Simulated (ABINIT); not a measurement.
TiAs, 2 atoms in the cell. Symmetry: F-43m, No. 216, cubic system. The conventional cell has a = 5.763 Å, b = 5.763 Å, c = 5.763 Å, α = 90.00°, β = 90.00°, γ = 90.00°. Ti (site symmetry -43m) is surrounded by 4 As at 2.50 Å. Around As (site symmetry -43m) lie 4 Ti at 2.50 Å. The cell was built by a generator and needn't be a form met in nature.

```yaml
Program: ABINIT 10.8.3 (patched build)
Task: single point
Functional: LDA
Potentials_or_basis: JTH PAW LDA v2.0 sp
Cutoff: 408 eV
k_mesh: 6 × 6 × 6
Occupations: fermi-dirac, width 0.05 eV
Spin: no spin polarisation
Fine-grid_cutoff: 816.342 eV
```

Potentials or basis: JTH PAW LDA v2.0 sp.

Launch:

```sh
$ abinit run.abi > log 2>&1
```

Hardware: 1 thread of Arm Neoverse V1, on a shared host.

**Question.** How long does it take, and how much memory?

**Answer.** Wall time 7.6 s on 1 thread of Arm Neoverse V1 (shared host), peak memory 0.08 GiB. Counts: scf iterations 11, mpi ranks 1, k points 16, bands 13, plane waves 911.
